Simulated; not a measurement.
Level of theory: DFT PBE, scalar-relativistic, plane waves, PAW. All cells share a 420 eV cutoff and Γ-centred k meshes spaced at most about 0.3 Å⁻¹ (about 0.25 or finer for metals, 2π included). Spin is collinear.

All energies are static (0 K, no zero-point motion).

Question: Order these relaxed structures of Sr3NbO2 by energy, lowest first, with the energy over the lowest of them.
A.
(parallel moments up to 2.7 μB)
```xyz
6
Lattice="3.2842 -7.9423 0.0000 3.2842 7.9423 0.0000 0.0000 0.0000 3.4577" Properties=species:S:1:pos:R:3 pbc="T T T"
Sr    3.2842    3.4609    0.0000
Sr    3.2842   -3.4609    0.0000
Sr    0.0000    0.0000    1.7289
Nb    3.2842    0.0000    0.0000
O     1.6421    3.9711    1.7289
O     1.6421   -3.9711    1.7289
```

B.
(parallel moments up to 3.0 μB)
```xyz
6
Lattice="3.6244 -6.5831 0.0000 3.6244 6.5831 0.0000 0.0000 0.0000 3.7697" Properties=species:S:1:pos:R:3 pbc="T T T"
Sr    3.6244    3.8459    1.8848
Sr    3.6244   -3.8459    1.8848
Sr    3.6244    0.0000    0.0000
Nb    0.0000    0.0000    0.0000
O     3.6244   -1.6797    1.8848
O     3.6244    1.6797    1.8848
```

Answer: A (0 meV/atom), B (198 meV/atom). Forms: A Cmmm; B Cmmm. Counting O atoms around Nb and Sr (those within 1.25 times the shortest such distance or 1.15 times the sum of covalent radii, 1.27 where that leaves under three; a plus sign parts nearer from farther groups; the shortest distance is added where it exceeds 1.18 times the sum of covalent radii; a slash parts the counts of unlike sites): A has Sr 4/4 from 4.3 Å, Nb 8 from 4.6 Å; B has Sr 1/4, Nb 8+4 from 4.4 Å. Both come from invented guesses. The lowest form computed isn't among them: it has space group P6/mmm (No. 191), 22.6 Å³/atom and lies 0.35 eV/atom below the best shown.

Another magnetic order may lie lower. Cells relaxed within their symmetry can be saddle points. Some structure types and database cells were kept out of the candidates from the start, so a known form may be missing.
